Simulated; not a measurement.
**LaAs: the cell at several levels of theory**

One table from this session's results is given with a row withheld; the runs are named, their logs left out.

Program: an electronic-structure code. PAW datasets, plane waves, zero pressure. Note: simulated data, non-magnetic, for a generated structure that need not be the stable one.

**Starting point**

In-plane lattice: a = 5.154 Å, b = 5.154 Å, γ = 120.0°; thickness between the outer nuclei 0.40 Å. Around La lie 3 As at 3.00 Å; around As lie 3 La at 3.00 Å.

Coordinates:

```
La As
1.0
     5.15437    0.00000    0.00000
    -2.57719    4.46382    0.00000
     0.00000    0.00000   16.00000
La As
1 1
Direct
  0.33333 0.66667 0.50000
  0.66667 0.33333 0.52500
```
The sheet repeats along a and b alone.

The first run:

input.yaml reads:

```yaml
crystal:
  lattice:
    - [5.1543727938, 0.0, 0.0]
    - [-2.5771863969, 4.46381778, 0.0]
    - [0.0, 0.0, 16.0]
  atoms:
    - { symbol: La, position: [0.3333333333, 0.6666666667, 0.5] }
    - { symbol: As, position: [0.6666666667, 0.3333333333, 0.525] }
  periodic: [true, true, false]
kpoints:
  mp_grid: { grid: [6, 6, 1] }
hamiltonian:
  xc: pbe
scf:
  occupations: { method: fermi_dirac, width: 0.02 }
relax:
  f_tol: 0.005
  cell: {}
```

Steps of the session up to this table: PBE: cell and atoms; Relaxing with r2SCAN; Relaxation with PBEsol; Relaxing with LDA; Relaxation with HSE06.

One table of the session follows, with a row left open; its other results are not shown here.

| level | a (Å) | area (Å²/atom) |
| --- | --- | --- |
| PBE | 4.953 | 10.623 |
| r2SCAN | ? | ? |
| PBEsol | 4.901 | 10.401 |
| LDA | 4.866 | 10.252 |
| HSE06 | 4.940 | 10.568 |

**Question.** Estimate the row for r2SCAN.

**Answer.** a (Å): 4.947; area (Å²/atom): 10.597. In the column «a (Å)» it lies between HSE06 (4.940) and PBE (4.953).

The first relaxation changed the area by -7.7 % from the start. LDA gives the smallest cell and PBE the largest; they differ by 3.6 % in area, a mean of 1.8 % in length.

Caveats from the session: Warnings in the runs' records: band table not solved further, slab cell height set.
